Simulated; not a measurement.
# A strain series on CuCl (rocksalt): isotropic on every length

CuCl built on the rocksalt prototype, relaxed with r2SCAN in a PAW code, then strained (isotropic on every length; changes of length per length, axes as in the cell below) with the atoms relaxed again within the symmetry that is left. The symmetry is Fm-3m (No. 225, cubic); conventional cell a = 5.082 Å, 16.40 Å³ an atom. Cu has 6 Cl at 2.54 Å; Cl has 6 Cu at 2.54 Å. The cell comes from a prototype generator: it can be a known phase or a hypothetical one. Spin polarisation is off.

```yaml
crystal:
  lattice:
    - [0.00000, 2.54077, 2.54077]
    - [2.54077, 0.00000, 2.54077]
    - [2.54077, 2.54077, 0.00000]
  atoms:
    - { symbol: Cu, position: [0.00000, 0.00000, 0.00000] }
    - { symbol: Cl, position: [0.50000, 0.50000, 0.50000] }
```

Gaps are the least over each mesh (PBE 8×8×8, r2SCAN 8×8×8, HSE06 6×6×6 when unstrained) and the special points, which keep their unstrained names; stress is the change from the unstrained cell, compression positive.

```
strain (%)  gap, PBE (eV)  gap, r2SCAN (eV)  gap, HSE06 (eV)  edges, HSE06  mean stress, r2SCAN (GPa)  energy rise, r2SCAN (meV/atom)
      -2.5          0.642             1.110            2.577         L → Γ                      +6.13                            21.1
     -0.71          0.437             0.995            2.388         L → Γ                      +1.51                             1.6
       0.0          0.365             0.915            2.323         L → Γ                       0.00                             0.0
     +2.27          0.172             0.694            2.151         L → Γ                      -3.81                            14.7
```

**Question.** Estimate the row for a strain of -4.2 %.

**Answer.**
```
strain (%)  gap, PBE (eV)  gap, r2SCAN (eV)  gap, HSE06 (eV)  edges, HSE06  mean stress, r2SCAN (GPa)  energy rise, r2SCAN (meV/atom)
      -4.2          0.612             1.052            2.582         L → X                     +11.84                            64.2
```

With HSE06 the edges change from L → X (indirect) to L → Γ (indirect) between -4.2 and -2.5 %. With r2SCAN the edges change from L → X (indirect) to L → Γ (indirect) between -2.5 and -0.71 %. With PBE the edges change from L → X (indirect) to L → Γ (indirect) between -4.2 and -2.5 %.

The meshes of the hybrids are coarse, so their gaps aren't converged to the digits shown.

Wall times with 2 atoms in the input: PBE single point (5 runs), 0.51 to 1.4 s each; r2SCAN single point (5 runs), 1.1 to 2.4 s each; HSE06 single point (5 runs), 18 to 48 s each. They ran on 2 to 4 threads of Arm Neoverse N1 or Arm Neoverse V2 (where recorded). Launch command of the longest: `dft run input.yaml --threads 4 --pin off --max-ram 3686MiB --backend cpu --events-out ev --progress --plain --runs-dir out`. This isn't a like-for-like benchmark. Some hosts were shared, and the program was a development build.
